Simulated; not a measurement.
Relaxation: SnTe

Input:

```yaml
crystal:
  lattice:
    - [0.0, 3.195966, 3.195966]
    - [3.195966, 0.0, 3.195966]
    - [3.195966, 3.195966, 0.0]
  atoms:
    - { symbol: Sn, position: [0.0, 0.0, 0.0] }
    - { symbol: Te, position: [0.5, 0.5, 0.5] }
  symmetry: { tolerance: 0.0003 }
kpoints:
  mp_grid: { grid: [8, 8, 8], shift: [0, 0, 0] }
magnetization:
  spin_polarized: false
scf:
  occupations: { method: fermi_dirac }
  lower_state_search: "off"
hamiltonian:
  pseudopotentials: { kind: paw }
  xc: r2scan
basis:
  ecutwfc: 500
  fft_grid_basis: typed
relax:
  max_steps: 40
  cell: { p_target: 0.0 }
output:
  forces: true
  stress: true
  eigenvalues: true
  bader: true
  populations: true
  elf: true
  write_potential: true
  volumetric_format: npy
  dos:
    e_range: [-12, 8]
    de: 0.05
    projected: { site_lists: { Sn: [Sn], Te: [Te] } }
  write_density: true
checkpoint:
  read: saved_state
```

The command:

```bash
dft run input.yaml --threads 2 --pin off --max-ram 3584MiB --backend cpu --events-out ev --progress --plain --runs-dir out
```

Origin of the cell: a known structure type with other elements, at an estimated volume, so it need not be a known compound.

The smearing width isn't typed, so it takes its default of 0.1 eV.

The saved state is a converged single point of the same cell.

Output (shortened):

```
Pseudopotentials: kind: paw
Pseudopotential: Sn, paw, valence charge 14, recommended cutoff 500 eV (meta_gga), Sn.paw
Pseudopotential: Te, paw, valence charge 16, recommended cutoff 500 eV (meta_gga), Te.paw
Functional definition: r2SCAN
  exchange = r2scan_x(k0 = k0, k1 = k1, a1 = a1)
  correlation = r2scan_c
Crystal: 2 atoms, lattice volume = 65.288 Å³
Basis set: ecut = 500 eV, 1639 PW (Γ), exchange–correlation on 144×144×144 points (64 copies of the dense FFT grid, shifted against one another)
Bands: 19, of which v1, the nominal top of the filled ones, is band 15 counted from 1 (14 counted from 0)
Symmetry: 48 space group operations
Space group: Fm-3m (ITA 225), of the structure as read, at distance tolerance 1.2e-3 Å
[… 8 lines left out …]
Initial density: read from a saved state, or passed on in memory by an earlier SCF of this step, an earlier step, the calling program or the single point that the run made first
Functional: x = r2scan, c = r2scan; τ floored in thin density (d = 2e-4 eV/Å³)
SCF iter   1: F=-13033.985370 eV  HF=-13033.985317 eV  Δρ=3.89e-4  dr2=1.03e-4  dr2_τ=1.71e-5
SCF iter   2: F=-13033.985383 eV  HF=-13033.985366 eV  Δρ=2.56e-4  dr2=5.09e-5  dr2_τ=5.62e-7
SCF iter   3: F=-13033.985392 eV  HF=-13033.985391 eV  Δρ=4.51e-5  dr2=2.21e-6  dr2_τ=2.93e-8
SCF iter   4: F=-13033.985392 eV  HF=-13033.985392 eV  Δρ=1.95e-5  dr2=3.33e-7  dr2_τ=3.80e-9
SCF iter   5: F=-13033.985392 eV  HF=-13033.985392 eV  Δρ=4.32e-6  dr2=1.66e-8  dr2_τ=4.10e-10
relax step   1: F+E_penalty+E_count = -13033.985392 eV  Δ(F+E_penalty+E_count) = +0.000e0 eV  max|allowed force component| = 0.0 eV/Å  Δτ_max = 0.0000 Å  P = -0.415 GPa  Ω = 65.288 Å³  (5 SCF […]
relax step   2: F+E_penalty+E_count = -13033.986201 eV  Δ(F+E_penalty+E_count) = -8.088e-4 eV  max|allowed force component| = 0.0 eV/Å  Δτ_max = 0.0000 Å  P = +0.118 GPa  Ω = 64.491 Å³  energ […]
relax step   3: F+E_penalty+E_count = -13033.986251 eV  Δ(F+E_penalty+E_count) = -5.028e-5 eV  max|allowed force component| = 0.0 eV/Å  Δτ_max = 0.0000 Å  P = -0.002 GPa  Ω = 64.666 Å³  energ […]
relax step   4: F+E_penalty+E_count = -13033.986207 eV  Δ(F+E_penalty+E_count) = +4.440e-5 eV  max|allowed force component| = 0.0 eV/Å  Δτ_max = 0.0000 Å  P = -0.003 GPa  Ω = 64.666 Å³  stress off target by 2.96e-3 GPa […]
SCF 4 converged in 5 iterations: F = -13033.986207 eV  dr2 = 6.66e-12
basis re-selected at this cell: Δ(F+E_penalty+E_count) = +4.440e-5 eV, ΔP = -0.001 GPa vs the last step (what re-selecting the basis moved, of the pressure what is left beyond the Pulay corre […]
SCF converged after 5 iterations
Free energy (F): -13033.986207 eV
Harris-Foulkes:  -13033.986207 eV  (|F-HF|=0.00e0)
Internal energy: -13033.981749 eV  (E = F + TS)
E sigma→0 (E₀):  -13033.983978 eV
Entropy (-TS):   -0.004458 eV (-2.229 meV/atom)
Fermi energy:    9.277685 eV
--- Per-component energies (eV) ---
  E_band       = -387.815436
  E_kinetic    = 364.786703
  E_local      = -2203.822471  (includes V_loc(G=0)·N_el)
  E_nonlocal   = -343.687588
  E_hartree    = 1373.876135
  E_xc         = -490.623791
  E_vxc        = -216.668003  (∫ρ·V_xc dr)
  E_paw        = -8842.115899  (= ΣΔE_a)
  E_vpaw       = -749.556176  (= ΣTr[D̂ρ^β])
  E_aug_tail   = -0.000036  (compensation charges beyond the density's cutoff)
  E_vtau       = 13.379825  (kinetic-family band-sum trace: ∫τ·v_τ [+ j·A + Jᵃ·Aᵃ] dr)
  E_ewald      = -2893.414978
  E_core_change = 1.020175  (= ΣΔE_core)
  E_smearing   = -0.004458  (= −TS)
  Σ components = -13033.986207   (vs F -13033.986207, Δ=0.00e0)
--- Forces (eV/Å), atoms counted from 1 ---
  atom   1  Sn    -0.000000     0.000000    -0.000000
  atom   2  Te     0.000000     0.000000     0.000000
  max |Σ_I F_I| component: 0.0 eV/Å
--- Stress (GPa, compression-positive) ---
       -0.002956      -0.000000      -0.000000
       -0.000000      -0.002956      -0.000000
       -0.000000      -0.000000      -0.002956
  P = ⅓ Tr σ = -0.0030 GPa (-0.030 kbar)
--- Relaxed structure (3 steps of the walk, 3 accepted, 1 SCFs on fresh bases) ---
  F+E_penalty+E_count = -13033.986207 eV   max|allowed force component| = 0.0 eV/Å   (the final SCF, on the basis selected at the relaxed cell)
  cell:  # Å, volume = 64.6662 Å³
    - [0.0, 3.185779, 3.185779]
    - [3.185779, 0.0, 3.185779]
    - [3.185779, 3.185779, 0.0]
  atoms:
    - { symbol: Sn, position: [0.0, 0.0, 0.0] }
    - { symbol: Te, position: [0.5, 0.5, 0.5] }
--- Löwdin populations: 2 sites ---
  site symbol       q [e]
     0     Sn     13.8142
     1     Te     16.1220
  spilling = 0.002127 (of n_electrons = 30.000000)
--- Bader charges: 2 sites ---
  site symbol  charge [e]  shift [e]
     0     Sn      0.6978     0.0000
     1     Te     -0.6978     0.0000
  estimated error of the sums over rays = 2.2e-4 e
```

Before:

Space group Fm-3m (No. 225); the run's cell has a = 4.520 Å, b = 4.520 Å, c = 4.520 Å, α = 60.00°, β = 60.00°, γ = 60.00°. Shortest distances: Sn–Te 3.20 Å.

After:

Space group Fm-3m (No. 225); the run's cell has a = 4.505 Å, b = 4.505 Å, c = 4.505 Å, α = 60.00°, β = 60.00°, γ = 60.00°. Shortest distances: Sn–Te 3.19 Å.

```
Free energy lowered by                                                                 : 0.4 meV/atom
Volume change                                                                          : -0.95 %
Final pressure                                                                         : 0.00 GPa
Relaxation steps listed                                                                : 4
Formation energy (elements under the same functional, gases as molecules, uncorrected) : -0.260 eV/atom
```

Caveats: no spin-orbit coupling, though heavy elements are present; the relaxation held the start's symmetry, so the end may be a saddle point.

The run took 18 s on 2 threads of Arm Neoverse V1, with other jobs on the host, peak memory 0.59 GiB, from a saved density.
